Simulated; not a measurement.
# Two states of VO

```
V O
1.0
     4.37747    2.18874    2.18874
     2.18874    4.37747    2.18874
     2.18874    2.18874    4.37747
V O
2 2
Direct
  0.00000 0.00000 0.00000
  0.50000 0.50000 0.50000
  0.25000 0.25000 0.25000
  0.75000 0.75000 0.75000
```

Method: r2SCAN; PAW, plane waves to 500 eV, 7×7×7 Γ-centred mesh, fermi-dirac occupations (width 0.1 eV), atoms fixed.

State A: V1 up, V2 up (collinear spin). State B: V1 up, V2 down (collinear spin).

Q: Which state is lower, and how do they differ?

A: State B is lower by 152.1 meV an atom at zero smearing; in free energy at this smearing B lies -147.2 meV an atom from A.

```tsv
state	free energy (meV/atom)	largest moment in a small sphere (μB)	net moment (μB/cell)	gap on mesh (eV)	pressure (GPa)	largest force (eV/Å)
A	147.2	2.26	5.83	metal	-2.2	0.00
B	0.0	2.21	0.00	1.47	-7.8	0.00
```

Origin: a known structure type with other elements, at an estimated volume, so it need not be a known compound. Caveats: semilocal functionals often miss the gap of such magnets; the k mesh is coarse if the cell is a metal.

Cost: two timed runs behind this (inputs of 4 atoms) needed 48 s of wall time each, on one thread (processor not recorded). The program was a development build.
